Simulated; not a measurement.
# NaTaO₃: Na-23 NMR of the central transition

Cell: a COD entry whose atoms were relaxed with PBE, the cell held.

```yaml
crystal:
  lattice:
    - [5.52120, 0.00000, 0.00000]
    - [0.00000, 7.78900, 0.00000]
    - [0.00000, 0.00000, 5.47680]
  atoms:
    - { symbol: Na, position: [0.52497, 0.25000, 0.00417] }
    - { symbol: Na, position: [0.47503, 0.75000, 0.99583] }
    - { symbol: Na, position: [0.97503, 0.75000, 0.50417] }
    - { symbol: Na, position: [0.02497, 0.25000, 0.49583] }
    - { symbol: Ta, position: [0.00000, 0.00000, 0.00000] }
    - { symbol: Ta, position: [0.00000, 0.50000, 0.00000] }
    - { symbol: Ta, position: [0.50000, 0.00000, 0.50000] }
    - { symbol: Ta, position: [0.50000, 0.50000, 0.50000] }
    - { symbol: O, position: [0.98569, 0.25000, 0.92961] }
    - { symbol: O, position: [0.01431, 0.75000, 0.07039] }
    - { symbol: O, position: [0.51431, 0.75000, 0.42961] }
    - { symbol: O, position: [0.48569, 0.25000, 0.57039] }
    - { symbol: O, position: [0.28861, 0.03602, 0.21055] }
    - { symbol: O, position: [0.71139, 0.53602, 0.78945] }
    - { symbol: O, position: [0.21139, 0.96398, 0.71055] }
    - { symbol: O, position: [0.78861, 0.46398, 0.28945] }
    - { symbol: O, position: [0.71139, 0.96398, 0.78945] }
    - { symbol: O, position: [0.28861, 0.46398, 0.21055] }
    - { symbol: O, position: [0.78861, 0.03602, 0.28945] }
    - { symbol: O, position: [0.21139, 0.53602, 0.71055] }
```

Sites (sets of like atoms) are named by element and the number of their first atom in this list.

Method: Kohn–Sham DFT, r2SCAN, plane waves and PAW, scalar-relativistic, 500 eV cutoff, Γ-centred 5×3×5 k-points, Fermi–Dirac smearing 0.02 eV.

Na-23 has I = 3/2 and Q = 104.0 mb (Pyykkö 2018); at 7.05 T its Larmor frequency is ν₀ = 79.4 MHz. Only the quadrupole interaction is simulated: positions count from each site's isotropic chemical shift, and J coupling is left out, as are shift anisotropy and dipolar coupling, which fast spinning averages.

Simulated pattern of one Na site (fast magic-angle spinning, Gaussian broadening 0.08 kHz):

offset (kHz), height and a bar:
```
   -2.321          0 
   -2.242          1 
   -2.163          7 ##
   -2.084         11 ###
   -2.005         18 #####
   -1.926         19 ######
   -1.847         20 ######
   -1.768         21 ######
   -1.689         23 #######
   -1.610         24 #######
   -1.531         25 ########
   -1.452         28 ########
   -1.373         30 #########
   -1.294         35 ###########
   -1.215         65 ###################
   -1.136        100 ##############################
   -1.057         93 ############################
   -0.978         94 ############################
   -0.899         79 ########################
   -0.820         61 ##################
   -0.741         53 ################
   -0.662         47 ##############
   -0.583         43 #############
   -0.504         40 ############
   -0.425         37 ###########
   -0.346         35 ##########
   -0.267         33 ##########
   -0.188         31 #########
   -0.109         29 #########
   -0.030         20 ######
    0.049          2 #
    0.128          0
```

Task: Which |C_Q| and η does the pattern imply?

Result: The pattern spans 2.19 kHz before broadening and its centre of gravity is at -0.974 kHz, which fixes P_Q; the places of the horns and steps fix η. That gives P_Q = 1.76 MHz, |C_Q| = 1.58 MHz and η = 0.85. The sign of C_Q can't be read from the pattern.

Cost: the run behind this (20 atoms in its input) took 45 s on one thread of Intel Xeon Platinum 8488C (Sapphire Rapids), with a peak memory of 1.2 GiB. Command: `dft run input.yaml --threads 1 --pin off --max-ram 3072MiB --backend cpu --events-out ev --progress --plain --runs-dir out`. The host was shared, and the program was a development build.
